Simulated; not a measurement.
The elements of this relaxed trial crystal are hidden behind letters.

```
lattice vectors (Å)
   0.0000    6.1157    6.1157
   6.1157    0.0000    6.1157
   6.1157    6.1157    0.0000
fractional positions
X 0.1250 0.1250 0.1250
X 0.1250 0.1250 0.6250
X 0.6250 0.1250 0.1250
X 0.1250 0.6250 0.1250
Z 0.7500 0.7500 0.7500
Z 0.5000 0.5000 0.5000
Q 0.8846 0.3461 0.8846
Q 0.8846 0.8846 0.8846
Q 0.3461 0.8846 0.8846
Q 0.8846 0.8846 0.3461
Q 0.9039 0.3654 0.3654
Q 0.3654 0.3654 0.3654
Q 0.3654 0.9039 0.3654
Q 0.3654 0.3654 0.9039
```

All numbers below come from an electronic-structure code, DFT PBE, scalar-relativistic, plane waves, PAW. Plane waves to 420 eV, a 6×6×6 mesh through Γ for the 14-atom cell and 0.02 eV Gaussian smearing; no spin polarisation.

- Space group: Fd-3m (No. 227)
- Conventional cell: a = 12.231 Å
- Volume per atom: 32.68 Å³
- Density: 4.89 g/cm³
- Energy over the elements: −0.852 eV/atom
- Gap on the 6×6×6 mesh of the 14-atom cell: 0.65 eV

Energies are uncorrected and count from the elements' standard states at the same level.

Question: X is a d-block element of period 4, Z is a p-block element of period 4 and Q is a p-block element of period 5. Which elements are they?

Answer: X = Sc, Z = Ge, Q = Te, so the formula is Sc2GeTe4, here in the spinel type. Density times volume gives a mean mass of 4.89 × 32.68/1.6605 = 96.2 u per atom, and this set has 96.1 u. Sc is surrounded by 6 Te at 2.94 Å; around Ge lie 4 Te at 2.85 Å; around Te lie 1 Ge at 2.85 Å and 3 Sc at 2.94 Å. Other sets within the hints have nearly the same mass, so mass alone doesn't settle it; this one was computed.

Spin–orbit coupling, which can matter for Te, is left out. Kohn–Sham gaps at this level usually fall short of measured ones. The missing spin–orbit coupling can work the other way here. Symmetry constrained the relaxation, so the result can be a saddle point. Another cell of the same search, in C2/m, lies 25 meV/atom lower, so this cell isn't the stable form at this level.

Time and hardware: 4 of the runs behind this (PBE cell relaxation; inputs of 7 to 14 atoms) took 86 s to 10 min of wall time each, on one thread of Arm Neoverse V1. Launch command: `dft run input.yaml --threads 1 --pin off --max-ram 2560MiB --backend cpu --events-out ev --progress --plain --runs-dir out`. The hosts were shared, so the times are rough. The program was a development build.
